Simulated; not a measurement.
A plane-wave DFT run (scalar-relativistic PAW potentials unless the input names others): input and command.

```yaml
crystal:
  lattice:
    - [-1.766126577, 1.766126577, 5.1917874903]
    - [1.766126577, -1.766126577, 5.1917874903]
    - [1.766126577, 1.766126577, -5.1917874903]
  atoms:
    - { symbol: Mg, position: [0.0, 0.0, 0.0] }
    - { symbol: Al, position: [0.25, 0.75, 0.5] }
    - { symbol: Al, position: [0.75, 0.25, 0.5] }
    - { symbol: C, position: [0.3451074426, 0.3451074426, 0.0] }
    - { symbol: C, position: [0.6548925574, 0.6548925574, 0.0] }
basis:
  ecutwfc: 420
kpoints:
  mp_grid: { grid: [14, 14, 14], shift: [0.5, 0.5, 0.5] }
hamiltonian:
  xc: pbe
scf:
  occupations: { method: gaussian, width: 0.1 }
output:
  forces: true
  eigenvalues: true
  stress: true
```

```bash
dft run input.yaml --threads 1 --pin off --max-ram 2560MiB --backend cpu --events-out ev --progress --plain --runs-dir out
```

Abridged log:
```
Pseudopotentials: kind: paw
Pseudopotential: Mg, paw, valence charge 10, recommended cutoff 420 eV (normal)
Pseudopotential: Al, paw, valence charge 3, recommended cutoff 420 eV (normal)
Pseudopotential: C, paw, valence charge 4, recommended cutoff 420 eV (normal)
Functional definition: PBE
Crystal: 5 atoms, lattice volume = 64.777 Å³
Basis set: ecut = 420 eV, 1289 PW (Γ), FFT grids on a1+a3, a2+a3, a3, exchange–correlation on 48×48×80 points (8 copies of the dense FFT grid, shifted against one another)
Bands: 17, of which v1, the nominal top of the filled ones, is band 12 counted from 1 (11 counted from 0)
Symmetry: 16 space group operations
Space group: I4/mmm (ITA 139), of the structure as read, at distance tolerance 4.0e-5 Å
k-points: 240 of 2744
Initial density: superposition of atomic densities (neutral atoms: chi_scale 0, normalization atom), corrected by the library's trained network
Initial wavefunctions: pseudopotential atomic-orbital guess
Functional: x = pbe(κ = 0.804, μ = 0.21951497), c = pbe(β = 0.06672455)
SCF iter   1: F=—  HF=-3498.527209 eV  |F-HF|=—  |Δ(HF+E_count)|=         —  Δρ=7.83e-3  dr2=5.72e-2  ethr=1.77e-3  ⟨swp⟩=5.4  Hψ=22476  notcnv=0
SCF iter   2: F=—  HF=-3498.516580 eV  |F-HF|=—  |Δ(HF+E_count)|=   1.06e-2  Δρ=3.34e-3  dr2=1.28e-2  ethr=2.39e-4  ⟨swp⟩=1.0  Hψ=6001  notcnv=0  defer=1
SCF iter   3: F=—  HF=-3498.514571 eV  |F-HF|=—  |Δ(HF+E_count)|=   2.01e-3  Δρ=1.41e-3  dr2=3.20e-3  ethr=5.35e-5  ⟨swp⟩=1.0  Hψ=3857  notcnv=0  defer=1
SCF iter   4: F=—  HF=-3498.513928 eV  |F-HF|=—  |Δ(HF+E_count)|=   6.43e-4  Δρ=3.18e-4  dr2=1.17e-4  ethr=1.33e-5  ⟨swp⟩=2.5  Hψ=5088  notcnv=0  defer=1
SCF iter   5: F=—  HF=-3498.513906 eV  |F-HF|=—  |Δ(HF+E_count)|=   2.24e-5  Δρ=1.20e-4  dr2=1.05e-5  ethr=4.90e-7  ⟨swp⟩=2.2  Hψ=6658  notcnv=0  defer=1
SCF iter   6: F=—  HF=-3498.513769 eV  |F-HF|=—  |Δ(HF+E_count)|=   1.37e-4  Δρ=2.98e-5  dr2=4.73e-7  ethr=4.38e-8  ⟨swp⟩=2.0  Hψ=6725  notcnv=0  defer=1
SCF iter   7: F=-3498.513769 eV  HF=-3498.513769 eV  |F-HF|=3.81e-9  |Δ(HF+E_count)|=   3.40e-8  Δρ=5.24e-6  dr2=1.47e-8  ethr=4.17e-10  ⟨swp⟩=8.4  Hψ=19216  notcnv=0
SCF 1 converged in 7 iterations: F = -3498.513769 eV  dr2 = 1.47e-8
SCF converged after 7 iterations
Free energy (F): -3498.513769 eV
Harris-Foulkes:  -3498.513769 eV  (|F-HF|=3.81e-9)
Internal energy: -3498.511142 eV  (E = F + TS)
E sigma→0 (E₀):  -3498.512455 eV
Entropy (-TS):   -0.002627 eV (-0.525 meV/atom)
Fermi energy:    7.926667 eV
--- Forces (eV/Å), atoms counted from 1 ---
  atom   1  Mg     0.00000000     0.00000000     0.00000000
  atom   2  Al     0.00000000     0.00000000     0.00000000
  atom   3  Al     0.00000000     0.00000000     0.00000000
  atom   4  C      0.00000000     0.00000000     0.00226015
  atom   5  C      0.00000000     0.00000000    -0.00226015
--- Stress (GPa, compression-positive) ---
        0.002560       0.000000       0.000000
        0.000000       0.002560       0.000000
        0.000000       0.000000       0.019830
  P = ⅓ Tr σ = 0.0083 GPa (0.083 kbar)
```

Apart from outputs, empty bands and the relaxation, which only the reference makes, the input differs from a reference run on usual settings in kpoints.mp_grid.shift: not typed → [0.5, 0.5, 0.5]. The reference, at the same geometry, ended its own course with pressure 0.01 GPa, largest force 0.002 eV/Å, no gap on the mesh. This run converged in 7 SCF iterations with an energy at zero smearing 0.03 meV/atom above the reference's, pressure 0.01 GPa, largest force 0.002 eV/Å, no gap on the mesh.

It took 15 s on 1 thread of Arm Neoverse V1, on a shared host, peak memory 0.46 GiB.